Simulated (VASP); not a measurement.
# A vacancy on the O site in KTaO3

How easily does a vacancy on the O site form in KTaO3? The host is relaxed first, then a supercell is run with and without the defect. The start is a cell from a database of measured crystal structures.

Program: VASP 6.6.1. Level of theory: PBE; plane waves and PAW (Ta, K_pv, O), in the first sound run; inputs show where later runs differ. Results are calculated unless marked as measured.

**1. The host crystal**

It takes space group Pm-3m (No. 221, cubic). The conventional cell has a = 3.988 Å, b = 3.988 Å, c = 3.988 Å, α = 90.00°, β = 90.00°, γ = 90.00°. Nearest to Ta lie 6 O at 1.99 Å. Nearest to K lie 12 O at 2.82 Å. O has 2 Ta at 1.99 Å and 4 K at 2.82 Å nearest. Farther neighbours and most contacts between anions are not listed.

**2. Relaxing the host crystal**

The later steps need the crystal at this functional's own lattice; a raised cutoff keeps the stress reliable while the cell changes.

INCAR reads:

```
SYSTEM = KTaO3
PREC = Accurate
ENCUT = 520
EDIFF = 1E-06
NELM = 120
ISMEAR = 0
SIGMA = 0.05
LREAL = .FALSE.
ALGO = Normal
GGA = PE
NBANDS = 21
LASPH = .TRUE.
LORBIT = 11
LWAVE = .FALSE.
LCHARG = .FALSE.
KPAR = 4
IBRION = 2
NSW = 40
ISIF = 3
EDIFFG = -0.02
POTIM = 0.4
```

POSCAR reads:

```
KTaO3
1.0
    3.9883000000      0.0000000000      0.0000000000
    0.0000000000      3.9883000000      0.0000000000
    0.0000000000      0.0000000000      3.9883000000
Ta K O
1 1 3
Direct
    0.0000000000      0.0000000000      0.0000000000
    0.5000000000      0.5000000000      0.5000000000
    0.0000000000      0.0000000000      0.5000000000
    0.0000000000      0.5000000000      0.0000000000
    0.5000000000      0.0000000000      0.0000000000
```

KPOINTS reads:

```
Automatic mesh
0
Gamma
5 5 5
0 0 0
```

The projector-augmented-wave data sets are Ta, K_pv and O (PBE family, release 64).

Started as:

```bash
> mpirun -np 4 vasp_std
```

What it wrote:

```text
[banner, memory and clock lines left out]
running    4 mpi-ranks, on    1 nodes
 distrk:  each k-point on    1 cores,    4 groups
 distr:  one band on    1 cores,    1 groups

 POSCAR found type information on POSCAR TaK O
 POSCAR found :  3 types and       5 ions
 LDA part: xc-table for (Slater+PW92), standard interpolation
 POSCAR, INCAR and KPOINTS ok, starting setup
 FFT: planning ... GRIDC
 FFT: planning ... GRID_SOFT
 FFT: planning ... GRID
 WAVECAR not read
 entering main loop
       N       E                     dE             d eps       ncg     rms          rms(c)
DAV:   1     0.200412569772E+03    0.20041E+03   -0.14641E+04   420   0.135E+03
DAV:   2    -0.361661382827E+02   -0.23658E+03   -0.22529E+03   577   0.318E+02
DAV:   3    -0.494703359928E+02   -0.13304E+02   -0.13258E+02   520   0.792E+01
DAV:   4    -0.495990822712E+02   -0.12875E+00   -0.12870E+00   548   0.845E+00
DAV:   5    -0.496000935675E+02   -0.10113E-02   -0.10113E-02   522   0.658E-01    0.345E+01
DAV:   6    -0.411760564744E+02    0.84240E+01   -0.42123E+01   500   0.375E+01    0.137E+01
DAV:   7    -0.410241037468E+02    0.15195E+00   -0.23423E+00   455   0.933E+00    0.872E+00
DAV:   8    -0.409220371625E+02    0.10207E+00   -0.37704E-01   510   0.452E+00    0.181E+00
DAV:   9    -0.409137792206E+02    0.82579E-02   -0.23554E-02   480   0.113E+00    0.325E-01
DAV:  10    -0.409128339091E+02    0.94531E-03   -0.70131E-03   526   0.529E-01    0.838E-02
DAV:  11    -0.409128662108E+02   -0.32302E-04   -0.36584E-04   514   0.132E-01    0.418E-02
DAV:  12    -0.409128749129E+02   -0.87021E-05   -0.12977E-05   505   0.283E-02    0.138E-02
DAV:  13    -0.409128719480E+02    0.29649E-05   -0.28906E-05   510   0.356E-02    0.303E-03
DAV:  14    -0.409128719517E+02   -0.36575E-08   -0.98102E-07   371   0.765E-03
   1 F= -.40912872E+02 E0= -.40912872E+02  d E =-.409129E+02
 curvature:   0.00 expect dE= 0.000E+00 dE for cont linesearch  0.000E+00
 trial: gam= 0.00000 g(F)=  0.000E+00 g(S)=  0.172E+00 ort = 0.000E+00 (trialstep = 0.100E+01)
 search vector abs. value=  0.172E+00
 bond charge predicted
       N       E                     dE             d eps       ncg     rms          rms(c)
DAV:   1    -0.415808322395E+02   -0.66796E+00   -0.13576E+01   490   0.291E+01    0.693E+00
DAV:   2    -0.410302168039E+02    0.55062E+00   -0.36094E+00   490   0.117E+01    0.413E+00
DAV:   3    -0.409430886100E+02    0.87128E-01   -0.28019E-01   470   0.360E+00    0.177E+00
DAV:   4    -0.409223139476E+02    0.20775E-01   -0.43225E-02   505   0.142E+00    0.297E-01
DAV:   5    -0.409217291265E+02    0.58482E-03   -0.25277E-03   455   0.308E-01    0.875E-02
DAV:   6    -0.409216251571E+02    0.10397E-03   -0.33278E-04   505   0.123E-01    0.144E-02
DAV:   7    -0.409216227415E+02    0.24157E-05   -0.47965E-06   524   0.151E-02    0.745E-03
DAV:   8    -0.409216217543E+02    0.98712E-06   -0.88173E-07   328   0.631E-03
   2 F= -.40921622E+02 E0= -.40921622E+02  d E =-.874980E-02
 trial-energy change:   -0.008750  1 .order   -0.013134   -0.171640    0.145372
 step:   0.5207(harm=  0.5414)  dis= 0.00000  next Energy=   -40.956941 (dE=-0.441E-01)
 bond charge predicted
       N       E                     dE             d eps       ncg     rms          rms(c)
DAV:   1    -0.411068551439E+02   -0.18523E+00   -0.31405E+00   475   0.142E+01    0.327E+00
DAV:   2    -0.409799727922E+02    0.12688E+00   -0.80683E-01   490   0.556E+00    0.192E+00
DAV:   3    -0.409614189712E+02    0.18554E-01   -0.52983E-02   455   0.165E+00    0.843E-01
DAV:   4    -0.409566244268E+02    0.47945E-02   -0.97412E-03   515   0.686E-01    0.131E-01
DAV:   5    -0.409565184605E+02    0.10597E-03   -0.12104E-03   460   0.211E-01    0.465E-02
DAV:   6    -0.409564893024E+02    0.29158E-04   -0.13656E-04   510   0.791E-02    0.837E-03
DAV:   7    -0.409564917547E+02   -0.24523E-05   -0.40392E-06   447   0.138E-02    0.395E-03
DAV:   8    -0.409564919055E+02   -0.15083E-06   -0.52931E-07   245   0.499E-03
   3 F= -.40956492E+02 E0= -.40956492E+02  d E =-.436200E-01
 curvature:  -0.27 expect dE=-0.101E-06 dE for cont linesearch -0.101E-06
 trial: gam= 0.00000 g(F)=  0.187E-65 g(S)=  0.373E-06 ort =-0.253E-03 (trialstep = 0.904E+00)
 search vector abs. value=  0.373E-06
 reached required accuracy - stopping structural energy minimisation
```

The job ended after 9.4 s (4 MPI ranks of Intel Xeon 6975P-C (Granite Rapids), shared host; peak memory 0.72 GiB; 35 s of CPU time).

Lines that name or quote the potential files are left out of all logs, and their timing lines are given in words.

OUTCAR, selected parts (step 2):

```text
ion  position               nearest neighbor table
   1  0.000  0.000  0.000-   3 1.99   4 1.99   5 1.99   3 1.99   4 1.99   5 1.99   2 3.45   2 3.45
                             2 3.45   2 3.45   2 3.45   2 3.45   2 3.45   2 3.45
   2  0.500  0.500  0.500-   3 2.82   4 2.82   5 2.82   4 2.82   5 2.82   3 2.82   5 2.82   5 2.82
                             3 2.82   4 2.82   4 2.82   3 2.82   1 3.45   1 3.45   1 3.45   1 3.45
   3  0.000  0.000  0.500-   1 1.99   1 1.99   2 2.82   2 2.82   2 2.82   2 2.82
   4  0.000  0.500  0.000-   1 1.99   1 1.99   2 2.82   2 2.82   2 2.82   2 2.82
   5  0.500  0.000  0.000-   1 1.99   1 1.99   2 2.82   2 2.82   2 2.82   2 2.82

  LATTYP: Found a simple cubic cell.
 ALAT       =     3.9883000000

 Subroutine GETGRP returns: Found 48 space group operations
 (whereof 48 operations were pure point group operations)

The static configuration has the point symmetry O_h .

 Found     10 irreducible k-points:

   k-points           NKPTS =     10   k-points in BZ     NKDIM =     10   number of bands    NBANDS=     21

   dimension x,y,z NGX =    30 NGY =   30 NGZ =   30
   dimension x,y,z NGXF=    60 NGYF=   60 NGZF=   60

   ENCUT  =  520.0 eV  38.22 Ry    6.18 a.u.   7.42  7.42  7.42*2*pi/ulx,y,z

   NELECT =      30.0000    total number of electrons

 k-points in reciprocal lattice and weights: Automatic mesh
   0.00000000  0.00000000  0.00000000       0.008
   0.20000000  0.00000000  0.00000000       0.048
   0.40000000  0.00000000  0.00000000       0.048
   0.20000000  0.20000000  0.00000000       0.096
   0.40000000  0.20000000  0.00000000       0.192
   0.40000000  0.40000000  0.00000000       0.096
   0.20000000  0.20000000  0.20000000       0.064
   0.40000000  0.20000000  0.20000000       0.192
   0.40000000  0.40000000  0.20000000       0.192
   0.40000000  0.40000000  0.40000000       0.064

 average (electrostatic) potential at core
       1 -41.2525       2 -10.8238       3 -73.1993       4 -73.1993       5 -73.1993

 E-fermi :   0.6432

 k-point     1 :       0.0000    0.0000    0.0000
  band No.  band energies     occupation
    ...
     11      -0.5495      2.00000
     12      -0.5495      2.00000
     13      -0.1871      2.00000
     14      -0.1871      2.00000
     15      -0.1871      2.00000
     16       2.4896      0.00000
     17       2.4896      0.00000
     18       2.4896      0.00000
     19       6.7385      0.00000
     20       6.7386      0.00000
    ...

 k-point     2 :       0.2000    0.0000    0.0000
  band No.  band energies     occupation
    ...
     11      -1.0844      2.00000
     12      -0.9716      2.00000
     13      -0.7026      2.00000
     14      -0.3122      2.00000
     15      -0.3122      2.00000
     16       2.5375      0.00000
     17       3.5141      0.00000
     18       3.5141      0.00000
     19       6.7523      0.00000
     20       7.3193      0.00000
    ...

 k-point     3 :       0.4000    0.0000    0.0000
  band No.  band energies     occupation
    ...
     11      -1.7531      2.00000
     12      -1.5475      2.00000
     13      -0.9327      2.00000
     14      -0.3871      2.00000
     15      -0.3871      2.00000
     16       2.6177      0.00000
     17       4.9422      0.00000
     18       4.9422      0.00000
     19       6.7694      0.00000
     20       8.2483      0.00000
    ...

  Total       -0.0040147     -0.0040147     -0.0040147     -0.0000000     -0.0000000      0.0000000
  in kB       -0.0981334     -0.0981334     -0.0981334     -0.0000000     -0.0000000      0.0000000
  external PRESSURE =      -0.0981334 kB  Pullay stress =       0.0000000 kB

  energy-cutoff  :      520.00
  volume of cell :       65.55
      direct lattice vectors                 reciprocal lattice vectors
     4.031943322 -0.000000000 -0.000000000     0.248019359  0.000000000 -0.000000000
    -0.000000000  4.031943322 -0.000000000     0.000000000  0.248019359  0.000000000
     0.000000000 -0.000000000  4.031943322     0.000000000  0.000000000  0.248019359

 POSITION                                       TOTAL-FORCE (eV/Angst)
 -----------------------------------------------------------------------------------
      0.00000      0.00000      0.00000        -0.000000      0.000000      0.000000
      2.01597      2.01597      2.01597         0.000000      0.000000      0.000000
      0.00000     -0.00000      2.01597        -0.000000     -0.000000      0.000000
     -0.00000      2.01597     -0.00000        -0.000000      0.000000      0.000000
      2.01597     -0.00000     -0.00000        -0.000000      0.000000      0.000000
 -----------------------------------------------------------------------------------
    total drift:                                0.000000     -0.000000      0.000000

  FREE ENERGIE OF THE ION-ELECTRON SYSTEM (eV)
  ---------------------------------------------------
  free  energy   TOTEN  =       -40.9564919055 eV

  energy  without entropy=      -40.9564919055  energy(sigma->0) =      -40.95649191

 reached required accuracy - stopping structural energy minimisation

 total charge
# of ion       s       p       d       tot
------------------------------------------
    1        0.659   1.154   3.193   5.006
    2        0.091   6.186   0.129   6.406
    3        1.561   3.496   0.000   5.057
    4        1.561   3.496   0.000   5.057
    5        1.561   3.496   0.000   5.057
--------------------------------------------------
tot          5.433  17.828   3.322  26.584

[... 3 further parts left out ...]
```

CONTCAR:

```
KTaO3
   1.00000000000000
     4.0319433215272511   -0.0000000000000000   -0.0000000000000000
    -0.0000000000000000    4.0319433215272511   -0.0000000000000000
     0.0000000000000000   -0.0000000000000000    4.0319433215272511
  Ta              K               O
     1     1     3
Direct
     0.0000000000000000    0.0000000000000000    0.0000000000000000
     0.5000000000000000    0.5000000000000000    0.5000000000000000
     0.0000000000000000    0.0000000000000000    0.5000000000000000
     0.0000000000000000    0.5000000000000000    0.0000000000000000
     0.5000000000000000    0.0000000000000000    0.0000000000000000
```

The gap is read on the k-mesh alone, so it is an upper bound where the band edges lie off the mesh. The data set Ta keeps the semicore shell frozen, which is cheaper and a little less accurate. The run keeps the 48 symmetry operations of its start, so it cannot find a distortion of lower symmetry.

The steps of the relaxation:

```csv
step,energy less that of the first step (eV),largest force (eV/Å),pressure (GPa),volume (Å³)
1,0.0000,0.0000,6.88,63.44
2,-0.0087,0.0000,-5.47,67.52
3,-0.0436,0.0000,-0.01,65.55
```

```csv
"conventional cell, symmetrised",before,after,change
a (Å),3.988,4.032,+1.1 %
b (Å),3.988,4.032,+1.1 %
c (Å),3.988,4.032,+1.1 %
volume (Å³/atom),12.69,13.11,+3.3 %
```

Final coordinates:

```
Ta K O
1.0
     4.03194    0.00000    0.00000
     0.00000    4.03194    0.00000
     0.00000    0.00000    4.03194
Ta K O
1 1 3
Cartesian
  0.0000 0.0000 0.0000
  2.0160 2.0160 2.0160
  0.0000 0.0000 2.0160
  0.0000 2.0160 0.0000
  2.0160 0.0000 0.0000
```

A gap read on the k-mesh alone can miss the band edges.

Numbers from this step:

| Item | Value |
| --- | --- |
| electronic cycles | 30 |
| electrons | 30 |
| free energy (TOTEN) | -40.96 eV |
| Fermi energy | 0.6432 eV |
| labelled metallic, from the levels on this mesh | no |
| gap on the k-mesh | 2.139 eV |
| least direct gap on the k-mesh | 2.677 eV |

The run ended after 3 ionic steps, 0.044 eV below its first step, once forces and stress met EDIFFG = -0.02.

(Continued in part 2 of 11.)

[Lines on the potential files, build, host, timing and source positions are cut from VASP's logs without a mark.]

[Logs are printed without paths, hosts, clocks, repeated set-up lines and the standing remarks that a program may print on its own settings, such as how far it seeks lower states.]

[Hosts, paths, dates, database ids (printed as entryN), source tags and the programs' standing remarks are cut or masked in the printed files.]

[In band tables of VASP the shares of atoms and orbitals are scaled to a sum of 1 inside the atoms' spheres.]

[Runs that stopped without an error message from VASP are left out.]
